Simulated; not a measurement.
Relaxing zirconium (fcc)

These are results of DFT, RPBE, plane waves (420 eV) with PAW, scalar-relativistic, not measurements. (PAW data from PBE, frozen cores regenerated.)

k-point mesh 12×12×12, Fermi-Dirac smearing 0.1 eV, no spin polarisation. Cell and atoms relax.

Starting structure:

```yaml
crystal:
  lattice:
    - [0.0, 2.2663258114, 2.2663258114]
    - [2.2663258114, 0.0, 2.2663258114]
    - [2.2663258114, 2.2663258114, 0.0]
  atoms:
    - { symbol: Zr, position: [0.0, 0.0, 0.0] }
hamiltonian:
  xc: rpbe
  pseudopotentials:
    kind: paw
    paw:
      Zr: "pseudopotentials/Zr.paw"
basis:
  ecutwfc: 420
  fft_grid_basis: typed
kpoints:
  mp_grid: { grid: [12, 12, 12], shift: [0, 0, 0] }
magnetization:
  spin_polarized: false
scf:
  occupations: { method: fermi_dirac, width: 0.1 }
relax:
  max_steps: 60
  f_tol: 0.01
  cell: {}
```

Task: What cell does the relaxation end in?

Result: Fm-3m with a = 4.567 Å; 23.82 Å³ per atom against 23.28 at the start (2.3 %).

Task: How much energy does the relaxation gain?

Result: 3.2 meV per atom.

The RPBE relaxation behind this took 2.4 s of wall time on 2 threads of Arm Neoverse V1. The host was shared, so the time is rough. The program was a development build.
